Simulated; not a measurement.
## Two states of VN2

```
CELL_PARAMETERS angstrom
-2.18427 2.17554 2.51569
2.12865 -2.19015 2.48029
2.20836 2.21425 -2.52830
ATOMIC_POSITIONS crystal
V 0.26154 0.22952 0.00519
V 0.74944 0.74853 0.99882
N 0.12991 0.61533 0.73134
N 0.63560 0.90071 0.51707
N 0.85643 0.34286 0.25132
N 0.39451 0.14313 0.53150
```

Method: r2SCAN; PAW, plane waves to 500 eV, 6×6×6 (shifted by 0.5, 0, 0.5 steps) mesh, fermi-dirac occupations (width 0.1 eV), atoms fixed.

State A: no moments (no spin polarisation). State B: V1 up, V2 down (collinear spin).

Problem. Compare the two self-consistent states.

Solution. State B is lower by 9.5 meV an atom at zero smearing; in free energy at this smearing B lies -7.4 meV an atom from A. So small a gap isn't resolved on this mesh where a state is a metal.

```json
{"state": "A", "free energy (meV/atom)": "7.4", "largest moment in a small sphere (μB)": "0.00", "net moment (μB/cell)": "0.00", "gap on mesh (eV)": "metal", "pressure (GPa)": "-13.6", "largest force (eV/Å)": "3.50"}
{"state": "B", "free energy (meV/atom)": "0.0", "largest moment in a small sphere (μB)": "0.51", "net moment (μB/cell)": "0.02", "gap on mesh (eV)": "metal", "pressure (GPa)": "-12.0", "largest force (eV/Å)": "3.58"}
```

Origin: a strained cell with displaced atoms, so it need not be a known compound. Caveats: semilocal functionals often miss the gap of such magnets; the k mesh is coarse if the cell is a metal; atoms or cell far from equilibrium.

Of two timed runs behind this (inputs of 6 atoms), the shorter took 69 s of wall time and the longer 2.3 min, on one thread (processor not recorded). The program was a development build.
